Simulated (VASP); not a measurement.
# Band-edge properties of Te2Mo (P-6m2), part 3 of 11

The runs below take Te2Mo at its given cell and follow the band edges through several levels. The start is a computed cell from the Materials Project.

VASP 6.6.1, plane waves and PAW; the level of theory is named at each step.

So far, least gap on mesh and path (eV): step 3 (bands on a dense mesh) 1.01.

### 5. Bands with spin-orbit coupling

This step: LDA, spin-orbit coupling; plane waves and PAW (Te, Mo_sv) (VASP 6.6.1).

Spin-orbit coupling can split and shift the band edges, more so for heavy elements, so the bands are solved again with spinors.

INCAR reads:

```
SYSTEM = Te2Mo
PREC = Accurate
ENCUT = 400
EDIFF = 1E-06
NELM = 100
ISMEAR = 0
SIGMA = 0.02
LREAL = .FALSE.
ALGO = Normal
GGA = CA
LNONCOLLINEAR = .TRUE.
MAGMOM = 0 0 0 0 0 0 0 0 0
NBANDS = 38
GGA_COMPAT = .FALSE.
LASPH = .TRUE.
LSORBIT = .TRUE.
LMAXMIX = 4
LORBIT = 11
LWAVE = .FALSE.
LCHARG = .FALSE.
KPAR = 4
ISIF = 2
```

POSCAR reads:

```
Te2Mo
1.0
    3.5602327790      0.0000000000      0.0000000000
   -1.7801163900      3.0832520300      0.0000000000
    0.0000000000      0.0000000000     17.5240580000
Te Mo
2 1
Direct
    0.3333333330      0.6666666670      0.8993648990
    0.3333333330      0.6666666670      0.1006351010
    0.0000000000      0.0000000000      0.0000000000
```

KPOINTS reads:

```
Automatic mesh
0
Gamma
10 10 2
0 0 0
```

KPOINTS_OPT reads:

```
Line mode
16
Line-mode
Reciprocal
  0.00000000   0.00000000   0.00000000 GAMMA
  0.50000000   0.00000000   0.00000000 M

  0.50000000   0.00000000   0.00000000 M
  0.33333333   0.33333333   0.00000000 K

  0.33333333   0.33333333   0.00000000 K
  0.00000000   0.00000000   0.00000000 GAMMA

  0.00000000   0.00000000   0.00000000 GAMMA
  0.00000000   0.00000000   0.50000000 A

  0.00000000   0.00000000   0.50000000 A
  0.50000000   0.00000000   0.50000000 L

  0.50000000   0.00000000   0.50000000 L
  0.33333333   0.33333333   0.50000000 H

  0.33333333   0.33333333   0.50000000 H
  0.00000000   0.00000000   0.50000000 A

  0.50000000   0.00000000   0.50000000 L
  0.50000000   0.00000000   0.00000000 M

  0.33333333   0.33333333   0.00000000 K
  0.33333333   0.33333333   0.50000000 H
```

The projector-augmented-wave data sets are Te and Mo_sv (LDA family, release 64).

The run is started by

```
> mpirun -np 4 vasp_ncl
```

Output:

```text
[... set-up lines as in an earlier step ...]
 entering main loop
       N       E                     dE             d eps       ncg     rms          rms(c)
DAV:   1     0.161500970859E+03    0.16150E+03   -0.10398E+04  4112   0.896E+02
DAV:   2    -0.939198924165E+01   -0.17089E+03   -0.16467E+03  4302   0.236E+02
DAV:   3    -0.211071499631E+02   -0.11715E+02   -0.11539E+02  4332   0.539E+01
DAV:   4    -0.214519187082E+02   -0.34477E+00   -0.34401E+00  4344   0.934E+00
DAV:   5    -0.214588050723E+02   -0.68864E-02   -0.68853E-02  4408   0.151E+00    0.163E+01
DAV:   6    -0.210191513938E+02    0.43965E+00   -0.28215E+00  3674   0.133E+01    0.659E+00
DAV:   7    -0.209068711025E+02    0.11228E+00   -0.17926E+00  3658   0.103E+01    0.494E+00
DAV:   8    -0.207380806371E+02    0.16879E+00   -0.34634E-01  3718   0.491E+00    0.186E+00
DAV:   9    -0.207350002475E+02    0.30804E-02   -0.42666E-02  3938   0.113E+00    0.608E-01
DAV:  10    -0.207336675647E+02    0.13327E-02   -0.18653E-03  4438   0.266E-01    0.318E-01
DAV:  11    -0.207335014878E+02    0.16608E-03   -0.40589E-04  3790   0.151E-01    0.176E-01
DAV:  12    -0.207335783633E+02   -0.76876E-04   -0.82133E-04  3854   0.212E-01    0.627E-02
DAV:  13    -0.207336828463E+02   -0.10448E-03   -0.14346E-04  3620   0.104E-01    0.182E-02
DAV:  14    -0.207338242550E+02   -0.14141E-03   -0.61445E-05  3500   0.322E-02    0.155E-02
DAV:  15    -0.207339279884E+02   -0.10373E-03   -0.78990E-05  3144   0.294E-02    0.169E-02
DAV:  16    -0.207339619023E+02   -0.33914E-04   -0.59288E-06  3646   0.893E-03    0.113E-02
DAV:  17    -0.207340227887E+02   -0.60886E-04   -0.93798E-06  3262   0.981E-03    0.564E-03
DAV:  18    -0.207340400113E+02   -0.17223E-04   -0.51085E-07  3118   0.356E-03    0.201E-03
DAV:  19    -0.207340840906E+02   -0.44079E-04   -0.15907E-06  3030   0.443E-03    0.245E-03
DAV:  20    -0.207341104469E+02   -0.26356E-04   -0.10510E-06  3048   0.286E-03    0.141E-03
DAV:  21    -0.207341237758E+02   -0.13329E-04   -0.44656E-07  2656   0.196E-03    0.971E-04
DAV:  22    -0.207341251433E+02   -0.13674E-05   -0.24917E-08  2540   0.576E-04    0.404E-04
DAV:  23    -0.207341263761E+02   -0.12329E-05   -0.29077E-08  2308   0.476E-04    0.171E-04
DAV:  24    -0.207341270391E+02   -0.66295E-06   -0.24367E-08  2380   0.398E-04
   1 F= -.20734127E+02 E0= -.20734127E+02  d E =-.602298E-18  mag=     0.0000    -0.0000     0.0000
 Start KPOINTS_OPT (optional k-point list driver)
k-point batch [1-44\144]
       N       E                     dE             ncg
DAV:   1    -0.100815606511E+05   -0.34624E+05     4104
DAV:   2    -0.175019737267E+05   -0.74204E+04     4356
DAV:   3    -0.180119210772E+05   -0.50995E+03     4314
DAV:   4    -0.180266704020E+05   -0.14749E+02     4302
DAV:   5    -0.180269697430E+05   -0.29934E+00     4238
DAV:   6    -0.180269793010E+05   -0.95580E-02     4348
DAV:   7    -0.180269796541E+05   -0.35310E-03     4330
DAV:   8    -0.180269796694E+05   -0.15304E-04     3392
DAV:   9    -0.180269796703E+05   -0.90851E-06     2420
[...]
k-point batch [133-144\144]
       N       E                     dE             ncg
DAV:   1     0.158617912299E+05   -0.12993E+05     1144
DAV:   2     0.140017047056E+05   -0.18601E+04     1232
DAV:   3     0.138814673999E+05   -0.12024E+03     1170
DAV:   4     0.138781738181E+05   -0.32936E+01     1110
DAV:   5     0.138781123090E+05   -0.61509E-01     1080
DAV:   6     0.138781100862E+05   -0.22228E-02     1130
DAV:   7     0.138781099983E+05   -0.87892E-04     1080
DAV:   8     0.138781099933E+05   -0.50460E-05      770
DAV:   9     0.138781099930E+05   -0.30396E-06      554
```

It took 5.2 min on 4 MPI ranks of Intel Xeon Platinum 8488C (Sapphire Rapids), shared host; peak memory 3.2 GiB.

From OUTCAR (step 5):

```text
   k-points           NKPTS =     44   k-points in BZ     NKDIM =     44   number of bands    NBANDS=     38

   NELECT =      26.0000    total number of electrons

 E-fermi :  -0.0258

 k-point     1 :       0.0000    0.0000    0.0000
  band No.  band energies     occupation
    ...
     22      -1.2752      1.00000
     23      -0.9816      1.00000
     24      -0.9816      1.00000
     25      -0.4297      1.00000
     26      -0.4297      1.00000
     27       2.6181      0.00000
     28       2.6181      0.00000
     29       2.9825      0.00000
     30       2.9825      0.00000
     31       3.2520      0.00000
    ...

  Total       -1.9107193     -1.9107193     -0.0398921      0.0000000     -0.0000000     -0.0000000
  in kB      -15.9142207    -15.9142207     -0.3322580      0.0000000     -0.0000000     -0.0000000
  external PRESSURE =     -10.7202331 kB  Pullay stress =       0.0000000 kB

 POSITION                                       TOTAL-FORCE (eV/Angst)
 -----------------------------------------------------------------------------------
     -0.00000      2.05550     15.76052         0.000000     -0.000000     -0.013525
     -0.00000      2.05550      1.76354         0.000000     -0.000000      0.013525
      0.00000      0.00000      0.00000        -0.000000      0.000000      0.000000
 -----------------------------------------------------------------------------------
    total drift:                                0.000001     -0.000001      0.000000

  FREE ENERGIE OF THE ION-ELECTRON SYSTEM (eV)
  ---------------------------------------------------
  free  energy   TOTEN  =       -20.7341270391 eV

  energy  without entropy=      -20.7341270391  energy(sigma->0) =      -20.73412704

 Spin-Orbit-Coupling matrix elements
 Ion:    1  E_soc:     -0.2088140
 Ion:    2  E_soc:     -0.2088140
 Ion:    3  E_soc:     -0.2126836

 magnetization (x)
# of ion       s       p       d       tot
------------------------------------------
    1       -0.000  -0.000   0.000  -0.000
    2        0.000   0.000   0.000   0.000
    3        0.000  -0.000  -0.000  -0.000
--------------------------------------------------
tot         -0.000  -0.000  -0.000  -0.000

 magnetization (y)
# of ion       s       p       d       tot
------------------------------------------
    1        0.000   0.000   0.000   0.000
    2        0.000   0.000   0.000   0.000
    3       -0.000   0.000   0.000  -0.000
--------------------------------------------------
tot         -0.000   0.000   0.000   0.000

 magnetization (z)
# of ion       s       p       d       tot
------------------------------------------
    1       -0.000  -0.000   0.000  -0.000
    2        0.000  -0.000   0.000  -0.000
    3       -0.000   0.000   0.000   0.000
--------------------------------------------------
tot         -0.000  -0.000   0.000  -0.000

[... 6 parts as in an earlier step ...]

[... 10 further parts left out ...]
```

This step gave:

* bands: 38
* irreducible k-points: 44
* free energy (TOTEN): -20.73 eV
* Fermi energy: -0.0258 eV
* pressure: -1.072 GPa
* least gap on mesh and path: 0.8798 eV
* least direct gap on mesh and path: 0.8798 eV

The spin moment in the PAW sphere vanishes on all atoms.

On-site spin-orbit energy by atom:

```csv
atom,on-site spin-orbit energy (eV)
Te1,-0.209
Te2,-0.209
Mo3,-0.213
```

Electronic bands along the path, in eV, zero at the valence-band top; v1 is the highest filled band, c1 the lowest empty one:

```csv
point,v4,v3,v2,v1,c1,c2,c3,c4
Γ,-0.93,-0.93,-0.38,-0.38,2.67,2.67,3.03,3.03
0.47 of the way,-0.96,-0.96,-0.71,-0.71,1.56,1.56,2.09,2.09
M,-0.78,-0.78,-0.43,-0.43,1.26,1.26,1.64,1.64
0.53 of the way,-1.53,-1.52,-0.39,-0.21,1.21,1.22,1.90,2.01
K,-1.69,-1.67,-0.22,0.00,0.88,0.91,1.92,1.98
0.53 of the way,-0.99,-0.65,-0.62,-0.57,1.34,1.45,1.76,1.87
Γ,-0.93,-0.93,-0.38,-0.38,2.67,2.67,3.03,3.03
0.47 of the way,-0.93,-0.93,-0.38,-0.38,2.67,2.67,3.03,3.03
A,-0.93,-0.93,-0.38,-0.38,2.67,2.67,3.03,3.03
0.47 of the way,-0.96,-0.96,-0.71,-0.71,1.56,1.56,2.09,2.09
L,-0.78,-0.78,-0.43,-0.43,1.26,1.26,1.64,1.64
0.53 of the way,-1.53,-1.52,-0.39,-0.21,1.21,1.22,1.90,2.01
H,-1.69,-1.67,-0.22,0.00,0.88,0.91,1.92,1.98
0.53 of the way,-0.99,-0.65,-0.62,-0.57,1.34,1.45,1.76,1.87
A,-0.93,-0.93,-0.38,-0.38,2.67,2.67,3.03,3.03
jump to L,-0.78,-0.78,-0.43,-0.43,1.26,1.26,1.64,1.64
0.47 of the way,-0.78,-0.78,-0.43,-0.43,1.26,1.26,1.64,1.64
M,-0.78,-0.78,-0.43,-0.43,1.26,1.26,1.64,1.64
jump to K,-1.69,-1.67,-0.22,0.00,0.88,0.91,1.92,1.98
0.47 of the way,-1.69,-1.67,-0.22,0.00,0.88,0.91,1.92,1.98
H,-1.69,-1.67,-0.22,0.00,0.88,0.91,1.92,1.98
```

Of the projections kept (Te, Mo), the largest for each band there; the rest of the weight can lie on other orbitals:

```csv
point,v4,v3,v2,v1,c1,c2,c3,c4
Γ,Mo 0.79,Mo 0.79,Mo 0.86,Mo 0.86,Te 0.68,Te 0.68,Te 0.65,Te 0.65
M,Mo 0.70,Mo 0.70,Te 0.72,Te 0.72,Mo 0.93,Mo 0.93,Mo 0.94,Mo 0.94
K,Te 0.51,Te 0.51,Mo 0.88,Mo 0.87,Mo 0.94,Mo 0.94,Mo 0.78,Mo 0.77
Γ,Mo 0.79,Mo 0.79,Mo 0.86,Mo 0.86,Te 0.68,Te 0.68,Te 0.65,Te 0.65
A,Mo 0.79,Mo 0.79,Mo 0.86,Mo 0.86,Te 0.68,Te 0.68,Te 0.65,Te 0.65
L,Mo 0.70,Mo 0.70,Te 0.72,Te 0.72,Mo 0.93,Mo 0.93,Mo 0.94,Mo 0.94
```

### 6. Effective masses with spin-orbit coupling

The masses are taken again with the coupling, at the edges of the step before.

INCAR: that of step 5 with these lines changed.

```diff
@@ -3,3 +3,3 @@
 ENCUT = 400
-EDIFF = 1E-06
+EDIFF = 1E-08
 NELM = 100
@@ -21,2 +21 @@
 KPAR = 4
-ISIF = 2
```

POSCAR is that of step 5.

KPOINTS is that of step 5.

KPOINTS_OPT reads:

```
points round the band edges
26
Reciprocal
  0.3333333300   0.3333333300   0.0000000000 1
  0.3333333300   0.3333333300   0.0000000000 1
  0.3288003008   0.3355998446   0.0000000000 1
  0.3378663592   0.3310668154   0.0000000000 1
  0.3333333300   0.3294076116   0.0000000000 1
  0.3333333300   0.3372590484   0.0000000000 1
  0.3333333300   0.3333333300  -0.0223123236 1
  0.3333333300   0.3333333300   0.0223123236 1
  0.3163344706   0.3418327597   0.0000000000 1
  0.3503321894   0.3248339003   0.0000000000 1
  0.3333333300   0.3186118860   0.0000000000 1
  0.3333333300   0.3480547740   0.0000000000 1
  0.3333333300   0.3333333300  -0.0836712136 1
  0.3333333300   0.3333333300   0.0836712136 1
  0.3288003008   0.3355998446   0.0000000000 1
  0.3378663592   0.3310668154   0.0000000000 1
  0.3333333300   0.3294076116   0.0000000000 1
  0.3333333300   0.3372590484   0.0000000000 1
  0.3333333300   0.3333333300  -0.0223123236 1
  0.3333333300   0.3333333300   0.0223123236 1
  0.3163344706   0.3418327597   0.0000000000 1
  0.3503321894   0.3248339003   0.0000000000 1
  0.3333333300   0.3186118860   0.0000000000 1
  0.3333333300   0.3480547740   0.0000000000 1
  0.3333333300   0.3333333300  -0.0836712136 1
  0.3333333300   0.3333333300   0.0836712136 1
```

The run is started by

```
> mpirun -np 4 vasp_ncl
```

Output:

```text
[... set-up lines as in an earlier step ...]
 entering main loop
       N       E                     dE             d eps       ncg     rms          rms(c)
[... 13 cycles as in an earlier step ...]
DAV:  14    -0.207338242551E+02   -0.14141E-03   -0.61446E-05  3524   0.322E-02    0.155E-02
DAV:  15    -0.207339279850E+02   -0.10373E-03   -0.78991E-05  3496   0.294E-02    0.169E-02
DAV:  16    -0.207339619318E+02   -0.33947E-04   -0.59287E-06  3998   0.901E-03    0.114E-02
DAV:  17    -0.207340227359E+02   -0.60804E-04   -0.93625E-06  3614   0.980E-03    0.565E-03
DAV:  18    -0.207340400230E+02   -0.17287E-04   -0.53864E-07  4118   0.357E-03    0.201E-03
DAV:  19    -0.207340828553E+02   -0.42832E-04   -0.15456E-06  3622   0.437E-03    0.265E-03
DAV:  20    -0.207341102671E+02   -0.27412E-04   -0.10596E-06  3442   0.287E-03    0.157E-03
DAV:  21    -0.207341235595E+02   -0.13292E-04   -0.41724E-07  3240   0.175E-03    0.116E-03
DAV:  22    -0.207341250052E+02   -0.14457E-05   -0.16984E-08  3394   0.512E-04    0.426E-04
DAV:  23    -0.207341263019E+02   -0.12967E-05   -0.23499E-08  2930   0.438E-04    0.152E-04
DAV:  24    -0.207341270274E+02   -0.72549E-06   -0.23043E-08  3062   0.401E-04    0.164E-04
DAV:  25    -0.207341271001E+02   -0.72690E-07   -0.96383E-10  2856   0.138E-04    0.875E-05
DAV:  26    -0.207341271196E+02   -0.19500E-07   -0.17755E-10  2444   0.743E-05    0.155E-05
DAV:  27    -0.207341271224E+02   -0.27976E-08    0.28627E-10  2286   0.286E-05
   1 F= -.20734127E+02 E0= -.20734127E+02  d E =-.613194E-18  mag=     0.0000    -0.0000     0.0000
 Start KPOINTS_OPT (optional k-point list driver)
k-point batch [1-26\26]
       N       E                     dE             ncg
DAV:   1    -0.609153489763E+04   -0.28207E+05     2416
DAV:   2    -0.102489283690E+05   -0.41574E+04     2572
DAV:   3    -0.105182289492E+05   -0.26930E+03     2522
DAV:   4    -0.105257742028E+05   -0.75453E+01     2450
DAV:   5    -0.105259076567E+05   -0.13345E+00     2350
DAV:   6    -0.105259125642E+05   -0.49074E-02     2466
DAV:   7    -0.105259127627E+05   -0.19850E-03     2380
DAV:   8    -0.105259127728E+05   -0.10101E-04     2474
DAV:   9    -0.105259127734E+05   -0.64084E-06     2100
DAV:  10    -0.105259127735E+05   -0.37469E-07     1440
DAV:  11    -0.105259127735E+05   -0.15825E-08     1012
```

Wall time 3.4 min (4 MPI ranks); peak memory 3.1 GiB; 13 min of CPU time.

From OUTCAR (step 6):

```text
   NELECT =      26.0000    total number of electrons

 E-fermi :  -0.0258

 k-point     2 :       0.1000   -0.0000    0.0000
  band No.  band energies     occupation
    ...
     22      -1.3319      1.00000
     23      -0.8742      1.00000
     24      -0.8742      1.00000
     25      -0.4522      1.00000
     26      -0.4522      1.00000
     27       2.3474      0.00000
     28       2.3474      0.00000
     29       2.4733      0.00000
     30       2.4733      0.00000
     31       3.0710      0.00000
    ...

  Total       -1.9108495     -1.9108495     -0.0401497      0.0000000      0.0000000      0.0000000
  in kB      -15.9153045    -15.9153045     -0.3344038      0.0000000      0.0000000      0.0000000
  external PRESSURE =     -10.7216709 kB  Pullay stress =       0.0000000 kB

 POSITION                                       TOTAL-FORCE (eV/Angst)
 -----------------------------------------------------------------------------------
     -0.00000      2.05550     15.76052         0.000000      0.000000     -0.013523
     -0.00000      2.05550      1.76354        -0.000000      0.000000      0.013523
      0.00000      0.00000      0.00000         0.000000     -0.000000      0.000000
 -----------------------------------------------------------------------------------
    total drift:                                0.000001     -0.000001      0.000000

  FREE ENERGIE OF THE ION-ELECTRON SYSTEM (eV)
  ---------------------------------------------------
  free  energy   TOTEN  =       -20.7341271224 eV

  energy  without entropy=      -20.7341271224  energy(sigma->0) =      -20.73412712

 Spin-Orbit-Coupling matrix elements
 Ion:    1  E_soc:     -0.2088139
 Ion:    2  E_soc:     -0.2088139
 Ion:    3  E_soc:     -0.2126836

 magnetization (x)
# of ion       s       p       d       tot
------------------------------------------
    1       -0.000   0.000   0.000   0.000
    2        0.000  -0.000   0.000  -0.000
    3        0.000   0.000  -0.000  -0.000
--------------------------------------------------
tot         -0.000   0.000  -0.000   0.000

 magnetization (y)
# of ion       s       p       d       tot
------------------------------------------
    1        0.000   0.000   0.000   0.000
    2        0.000   0.000   0.000   0.000
    3       -0.000  -0.000   0.000  -0.000
--------------------------------------------------
tot         -0.000  -0.000   0.000  -0.000

 magnetization (z)
# of ion       s       p       d       tot
------------------------------------------
    1        0.000  -0.000   0.000  -0.000
    2        0.000  -0.000   0.000  -0.000
    3       -0.000   0.000  -0.000  -0.000
--------------------------------------------------
tot         -0.000  -0.000  -0.000  -0.000

[... 13 parts as in an earlier step ...]

[... 4 further parts left out ...]
```

Numbers from this step:

- SCF cycles: 27

The spin moment in the PAW sphere vanishes on all atoms.

On-site spin-orbit energy by atom:

```csv
atom,on-site spin-orbit energy (eV)
Te1,-0.209
Te2,-0.209
Mo3,-0.213
```

Central differences; holes have negative curvature; an empty entry is left where the two steps give masses of opposite sign or over threefold apart, as a crossing or noise of an meV at the edge does, or a mass over 50. Effective masses along the Cartesian axes:

```csv
edge,band from the gap,direction,step (Å⁻¹),mass (electron masses)
VBM,-1,x,0.008,-0.5313
VBM,-1,y,0.008,-0.5311
VBM,-1,z,0.008,-
VBM,-1,x,0.03,-0.5351
VBM,-1,y,0.03,-0.5351
VBM,-1,z,0.03,-
CBM,1,x,0.008,0.4122
CBM,2,x,0.008,0.4998
CBM,1,y,0.008,0.4122
CBM,2,y,0.008,0.4998
CBM,1,z,0.008,-
CBM,2,z,0.008,-
CBM,1,x,0.03,0.4165
CBM,2,x,0.03,0.5037
CBM,1,y,0.03,0.4165
CBM,2,y,0.03,0.5037
CBM,1,z,0.03,-
CBM,2,z,0.03,-
```

[end of part 3 of 11]

[Lines on the potential files, build, host, timing and source positions are cut from VASP's logs without a mark.]

[Logs are printed without paths, hosts, clocks, repeated set-up lines and the standing remarks that a program may print on its own settings, such as how far it seeks lower states.]

[Hosts, paths, dates, database ids (printed as entryN), source tags and the programs' standing remarks are cut or masked in the printed files.]

[In band tables of VASP the shares of atoms and orbitals are scaled to a sum of 1 inside the atoms' spheres.]

[Gaps and slopes under strain along one axis are those of the sampled path and mesh points; where strain splits equal valleys, another of them can be the edge.]
